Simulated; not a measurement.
Theory: DFT PBE, scalar-relativistic, plane waves, PAW. Settings: cutoff 420 eV, Γ-centred meshes spaced at most about 0.3 Å⁻¹, and about 0.25 Å⁻¹ or finer for metals (2π included), Gaussian smearing. No spin polarisation.

All energies are static (0 K, no zero-point motion).

Two forms of Cd₂Se₃ were relaxed alike.

A.

Space group P-6m2 (No. 187). a = 4.407 Å, b = 4.407 Å, c = 9.169 Å, α = 90.00°, β = 90.00°, γ = 120.00°
```tsv
atom	site	symmetry	x	y	z
Cd	1a	-6m2	0.0000	0.0000	0.0000
Cd	1d	-6m2	0.3333	0.6667	0.5000
Se	2i	3m.	0.6667	0.3333	0.1404
Se	1b	-6m2	0.0000	0.0000	0.5000
```

B.

Space group R-3m:H (No. 166). a = 4.258 Å, b = 4.258 Å, c = 24.875 Å, α = 90.00°, β = 90.00°, γ = 120.00°
```csv
atom,site,symmetry,x,y,z
Cd,6c,3m,0.3333,0.6667,0.8992
Se,6c,3m,0.0000,0.0000,0.9516
Se,3b,-3m,0.6667,0.3333,0.8333
```

**Question.** Which is lower in energy, and by how much?

**Answer.** B is lower, by 176 meV/atom. A has space group P-6m2 (No. 187), 30.8 Å³/atom and no gap on its mesh; B has space group R-3m (No. 166), 26.0 Å³/atom and no gap. Counting Se atoms around Cd (those within 1.25 times the shortest such distance or 1.15 times the sum of covalent radii, 1.27 where that leaves under three; a slash parts the counts of unlike sites), A has Cd 3/6 and B has Cd 6. A and B both hold Se–Se pairs. Both come from invented guesses.

No dispersion correction is applied, so the spacing and binding between layers, chains or molecules are poorly described (P-6m2), and this can change margins and order among such cells. Cells relaxed within their symmetry can be saddle points.
